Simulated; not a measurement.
Ta3Os on several prototypes, a ranking of structure types by relaxed energy

Run with an electronic-structure code through its Python package.

Script `ta3os.py`:
```python
import dft
import numpy as np
import spglib
from tabulate import tabulate


def cu3au(first, second, a):
    return (
        dft.Lattice.cubic(a)
        .space_group(221)
        .atom(first, (0, 0, 0))
        .atom(second, (0, 0.5, 0.5))
    )


def reo3(A, B, a):
    return (
        dft.Lattice.cubic(a)
        .space_group(221)
        .atom(A, (0, 0, 0))
        .atom(B, (0.5, 0, 0))
    )


def fe3al(first, second, a):
    return (
        dft.Lattice.fcc(a)
        .space_group(225)
        .atom(first, (0, 0, 0))
        .atom(second, (0.5, 0.5, 0.5))
        .atom(second, (0.25, 0.25, 0.25))
        .primitive()
    )


def compute(name, crystal, relax=True):
    calc = (
        crystal.calculation()
        .functional("LDA")
        .basis(420)
        .kpoints(spacing=0.3)
        .occupations("fermi_dirac", width=0.05)
        .stress()
        .band_table()
    )
    if relax:
        calc = calc.relax(force_tolerance=0.02, cell=True)
    return calc.run()

def bulk_modulus(name, outcome, step=0.02):
    # B = -V dP/dV from the pressures of two uniformly scaled cells, atoms held at their fractions
    pressure = []
    for factor in (1 - step, 1.0, 1 + step):
        cell = dft.Crystal(lattice=dft.Lattice.of(outcome.lattice.cell_ang * factor ** (1 / 3)))
        for site in outcome.report["lattice"]["sites"]:
            cell = cell.atom(site["symbol"], site["position_frac"])
        pressure.append(np.trace(compute(name, cell, relax=False).report["stress_gpa"]) / 3)
    slope, bend = (pressure[0] - pressure[2]) / (2 * step), abs(pressure[0] + pressure[2] - 2 * pressure[1])
    # a jump of mesh or basis between the cells shows as a kink: no modulus then
    return float(slope) if bend < 12 * step**2 * abs(slope) + 0.15 and abs(pressure[1]) < 1.5 else float("nan")

def relaxed_twice(name, crystal):
    # the second pass draws mesh and plane waves anew for the relaxed cell
    first = compute(name, crystal)
    again = dft.Crystal(lattice=dft.Lattice.of(first.lattice.cell_ang))
    for site in first.report["lattice"]["sites"]:
        again = again.atom(site["symbol"], site["position_frac"])
    return compute(name, again)


def space_group(outcome):
    sites = outcome.report["lattice"]["sites"]
    kinds = sorted({site["symbol"] for site in sites})
    cell = (outcome.lattice.cell_ang, [site["position_frac"] for site in sites], [kinds.index(site["symbol"]) for site in sites])
    return spglib.get_spacegroup(cell, symprec=0.01)


def volume_per_atom(outcome):
    return abs(np.linalg.det(outcome.lattice.cell_ang)) / len(outcome.lattice.sites)


def pressure_gpa(outcome):
    return float(np.trace(outcome.report["stress_gpa"]) / 3)

phases = {}
phases["Cu3Au"] = cu3au("Os", "Ta", 4.06)
phases["ReO3"] = reo3("Os", "Ta", 4.43)
phases["Fe3Al"] = fe3al("Os", "Ta", 6.45)

done = {}
for name, crystal in phases.items():
    try:
        done[name] = relaxed_twice(name, crystal)
    except dft.NonConvergedError as error:
        print(name, "did not converge:", str(error)[:120])

energy = {name: o.report["energy_sigma0_ev"] / len(o.lattice.sites) for name, o in done.items()}
lowest = min(energy.values())
rows = [(name, len(o.lattice.sites), 1000 * (energy[name] - lowest), space_group(o), volume_per_atom(o), pressure_gpa(o), bulk_modulus(name, o)) for name, o in done.items()]
rows.sort(key=lambda row: row[2])
print(tabulate(rows, headers=["phase", "atoms", "dE (meV/atom)", "space group", "V (A^3/atom)", "P (GPa)", "B (GPa)"], floatfmt=".4f", tablefmt="plain"))
```

Output of `python ta3os.py`:
```text
phase      atoms    dE (meV/atom)  space group      V (A^3/atom)    P (GPa)    B (GPa)
Fe3Al          4           0.0000  Fm-3m (225)           16.0533    -0.0044   274.7578
Cu3Au          4         391.4126  Pm-3m (221)           16.5437     0.0009   256.7344
ReO3           4        2326.9547  Pm-3m (221)           27.4785     0.0014   125.4283
```

Reading the output:
- Spin is left out of this run.
- For the metals among these phases the mesh is modest: differences between phases can be off by up to 40 meV an atom.
- Pressure is positive in compression.
- Spin-orbit coupling, which matters for elements this heavy, is left out.
- The cells are built on prototypes, so most aren't the phase found in nature. Rows bear the name of their start, and a relaxation keeps or raises the symmetry. Differences under about 40 meV an atom lie within the error of mesh and functional.
- Finished in 81 s on 1 thread of Arm Neoverse V1, with other jobs on the host, peak memory 0.46 GiB.
